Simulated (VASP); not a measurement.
The system is ZrTaO4.

```
CELL_PARAMETERS angstrom
5.12635 -0.02764 -0.08298
-0.02771 5.07019 -0.02429
-1.20687 -0.01867 5.37480
ATOMIC_POSITIONS crystal
Zr 0.28139 0.05386 0.46159
Zr 0.70759 0.53663 0.53510
Ta 0.72516 0.94430 0.02967
Ta 0.27675 0.42782 0.96630
O 0.07249 0.31287 0.60387
O 0.91596 0.82223 0.39075
O 0.55987 0.24587 0.26839
O 0.43249 0.76432 0.73902
O 0.94607 0.68143 0.91390
O 0.06796 0.17373 0.09562
O 0.55955 0.24443 0.75912
O 0.44076 0.74064 0.22771
```

The cell was built by a generator and needn't be a form met in nature.

* Program: VASP 6.6.1
* Task: relaxation of cell and atoms
* Functional: PBE
* Potentials or basis: VASP PAW PBE potentials, release 64 (Zr_sv, Ta_pv, O)
* Cutoff: 520 eV
* k mesh: 5 × 5 × 5
* Occupations: gaussian, width 0.15 eV
* Spin: no spin polarisation

At the start: pressure 0.5 GPa; volume 11.60 Å³/atom.

**Question.** How do energy, volume and symmetry change on relaxing?

**Answer.** Over 23 steps the energy falls by 71.0 meV/atom and the volume is 11.51 Å³/atom (-0.8 %); space group P2_1 (No. 4, to 0.05 Å).

The path:
```csv
step,energy change (eV),largest force (eV/Å),pressure (GPa),volume (Å³)
1,0.0000,2.9592,0.48,139.18
2,-0.6363,1.6615,-2.52,139.81
3,-0.7242,0.8474,-2.69,139.66
4,-0.7919,0.7041,4.15,136.04
5,-0.8148,0.3719,1.69,137.22
6,-0.8350,0.3855,-1.20,138.60
7,-0.8382,0.2361,-0.43,138.23
8,-0.8459,0.1358,0.01,138.00
9,-0.8461,0.1417,0.08,137.96
10,-0.8487,0.0950,0.05,138.00
11,-0.8493,0.0781,0.02,138.01
12,-0.8493,0.0715,0.01,138.02
13,-0.8503,0.0486,-0.03,138.05
14,-0.8504,0.0617,-0.05,138.07
15,-0.8511,0.0433,-0.02,138.03
16,-0.8512,0.0438,0.00,138.01
17,-0.8516,0.0395,0.01,137.99
18,-0.8519,0.0816,0.11,137.94
19,-0.8519,0.0678,0.09,137.95
20,-0.8522,0.0494,-0.01,138.00
21,-0.8523,0.0335,-0.11,138.05
22,-0.8522,0.0339,-0.30,138.15
23,-0.8523,0.0297,-0.18,138.08
```

Final structure:
```cif
data_structure
_symmetry_space_group_name_H-M 'P 1'
_symmetry_Int_Tables_number 1
_cell_length_a 5.1308
_cell_length_b 5.1419
_cell_length_c 5.3529
_cell_angle_alpha 90.011
_cell_angle_beta 102.106
_cell_angle_gamma 90.035
_cell_volume 138.08
loop_
_atom_site_label
_atom_site_type_symbol
_atom_site_fract_x
_atom_site_fract_y
_atom_site_fract_z
_atom_site_occupancy
Zr1 Zr 0.27951 0.04286 0.45553 1
Zr2 Zr 0.71808 0.54264 0.54301 1
Ta1 Ta 0.71812 0.94308 0.03968 1
Ta2 Ta 0.27978 0.44352 0.95897 1
O1 O 0.07489 0.33320 0.60834 1
O2 O 0.92260 0.83290 0.39003 1
O3 O 0.56018 0.24457 0.25808 1
O4 O 0.43776 0.74416 0.74021 1
O5 O 0.94248 0.66902 0.90896 1
O6 O 0.05539 0.16918 0.08956 1
O7 O 0.56311 0.24120 0.77606 1
O8 O 0.43415 0.74180 0.22261 1
```

The PBE cell relaxation behind this (12 atoms in its input) took 11 min of wall time on 4 MPI ranks of Intel Xeon Platinum 8488C (Sapphire Rapids). The command was `mpirun -np 4 vasp_std > vasp.out`. The host was shared with other jobs, which can slow a run.
